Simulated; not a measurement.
# Structure optimisation: manganese, A15

All numbers below come from DFT, RPBE, plane waves (420 eV) with PAW, scalar-relativistic. (PAW data from PBE, frozen cores regenerated.)

k-point mesh 6×6×6, Fermi-Dirac smearing 0.05 eV, starting moments 3.00 ×8 μB. Cell and atoms relax.

Starting structure:

```yaml
crystal:
  lattice:
    - [4.5467736727, 0.0, 0.0]
    - [0.0, 4.5467736727, 0.0]
    - [0.0, 0.0, 4.5467736727]
  atoms:
    - { symbol: Mn, position: [0.0, 0.0, 0.0], spin: 3.0 }
    - { symbol: Mn, position: [0.5, 0.5, 0.5], spin: 3.0 }
    - { symbol: Mn, position: [0.25, 0.0, 0.5], spin: 3.0 }
    - { symbol: Mn, position: [0.75, 0.0, 0.5], spin: 3.0 }
    - { symbol: Mn, position: [0.5, 0.25, 0.0], spin: 3.0 }
    - { symbol: Mn, position: [0.5, 0.75, 0.0], spin: 3.0 }
    - { symbol: Mn, position: [0.0, 0.5, 0.25], spin: 3.0 }
    - { symbol: Mn, position: [0.0, 0.5, 0.75], spin: 3.0 }
hamiltonian:
  xc: rpbe
  pseudopotentials:
    kind: paw
    paw:
      Mn: "pseudopotentials/Mn.paw"
basis:
  ecutwfc: 420
  fft_grid_basis: typed
kpoints:
  mp_grid: { grid: [6, 6, 6], shift: [0, 0, 0] }
magnetization:
  spin_polarized: true
scf:
  occupations: { method: fermi_dirac, width: 0.05 }
relax:
  max_steps: 60
  f_tol: 0.01
  cell: {}
```

Task: The pressure at the start is -4.8 GPa. By how much does the volume change?

Result: From 11.75 to 11.01 Å³ per atom, -6.3 %. The final cell has a = 4.449 Å.

Task: How much energy does the relaxation gain?

Result: 20.4 meV per atom.

Task: Which magnetic state does it end in?

Result: ferromagnetic, net 0.14 μB per atom; moments 0.36 ×2, 0.07 ×6 μB.

The RPBE relaxation behind this (8 atoms in its input) needed 61 s of wall time on 4 threads of Intel Xeon 6975P-C (Granite Rapids), with a peak memory of 0.7 GiB. The command was `dft run input.yaml --threads 4 --pin off --max-ram 8192MiB --backend cpu --events-out ev --progress --plain --runs-dir out`. The host was shared, so the time is rough. The program was a development build.
